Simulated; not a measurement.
Which functional gives which lattice for Th₂N₃?

Starting cell:

```cif
data_structure
_symmetry_space_group_name_H-M 'P-3m1'
_symmetry_Int_Tables_number 164
_cell_length_a 3.9037
_cell_length_b 3.9037
_cell_length_c 6.1270
_cell_angle_alpha 90.000
_cell_angle_beta 90.000
_cell_angle_gamma 120.000
_cell_volume 80.86
loop_
_atom_site_label
_atom_site_type_symbol
_atom_site_symmetry_multiplicity
_atom_site_Wyckoff_symbol
_atom_site_fract_x
_atom_site_fract_y
_atom_site_fract_z
_atom_site_occupancy
Th1 Th 2 d 0.33333 0.66667 0.24857 1
N1 N 1 a 0.00000 0.00000 0.00000 1
N2 N 2 d 0.33333 0.66667 0.64190 1
```

Plane waves and PAW, scalar-relativistic (no spin–orbit coupling), 8×8×4 k-mesh. No spin polarisation. In the setting of the table the starting cell (space group P-3m1) has 3.904 × 3.904 × 6.127 Å, angles 90.0 / 90.0 / 120.0°. Each functional was followed to zero pressure with shape and atoms relaxed, then fitted over four more volumes from -2 to +6 % of it. The measured volume is 16.17 Å³/atom.

What cell, stiffness and gap does each give?


| functional | V0 (Å³/atom) | against the measured volume (%) | cell | B0 (GPa) | B′ from the pressures | gap on the mesh | cutoff (eV) |
| --- | --- | --- | --- | --- | --- | --- | --- |
| RPBE + D4 | 15.86 | -1.9 | 3.887 × 3.887 × 6.063 Å, angles 90.0 / 90.0 / 120.0° | 152 | 4.2 | zero (metallic on this mesh) | 420 |
| PBEsol | 15.78 | -2.4 | 3.878 × 3.878 × 6.058 Å, angles 90.0 / 90.0 / 120.0° | 156 | 3.9 | zero (metallic on this mesh) | 420 |

Pairwise dispersion terms leave out the screening by a metal's electrons, and so tend to pull metals in too far. Nearest to the measured volume is RPBE + D4 (-1.9 %); the calculation has no thermal expansion or zero-point motion. Of 3 runs of this kind 1 is left out: 1 is in doubt (a loose fit, a gap or moment that comes and goes along the fit, no cell at zero pressure, a state that may not be the lowest or a known fault).

Caveats: pairwise dispersion coefficients are little tested past Rn (RPBE + D4); the cell was built from a structure type's sites at the measured volume.

Points behind the fit for PBEsol:

```tsv
V (Å³/atom)	E − Emin (meV/atom)	P (GPa)
15.463	3.29	3.30
15.779	0.00	0.04
16.094	2.89	-2.97
16.410	11.40	-5.68
16.725	25.09	-8.12
```

Time and hardware: 12 of the runs behind this (inputs of 5 atoms) took 3.7 to 4.8 s of wall time each (median 4.1 s), on 8 threads of Arm Neoverse V1. Launch command: `dft run input.yaml --threads 8 --pin off --max-ram 12288MiB --backend cpu --events-out ev --progress --plain --runs-dir out`. The hosts were shared, and the program was a development build.
